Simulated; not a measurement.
## Structure optimisation: phosphorus, diamond

Level of theory: DFT, BLYP, plane waves (420 eV) with PAW, scalar-relativistic. The PAW files were generated under PBE, with cores re-solved for the functional.

k-point mesh 10×10×10, Fermi-Dirac smearing 0.1 eV, no spin polarisation. Cell and atoms relax.

Starting structure:

```
P
1.0
     0.00000    2.73910    2.73910
     2.73910    0.00000    2.73910
     2.73910    2.73910    0.00000
P
2
Direct
  0.12500 0.12500 0.12500
  0.87500 0.87500 0.87500
```

Question: What cell does the relaxation end in?

Answer: Fd-3m with a = 5.715 Å; 23.33 Å³ per atom against 20.55 at the start (13.5 %).

Question: How much energy does the relaxation gain?

Answer: 46.0 meV per atom.

The BLYP relaxation behind this (2 atoms in its input) took 4.6 s (wall time) on 2 threads (processor not recorded). The program was a development build.
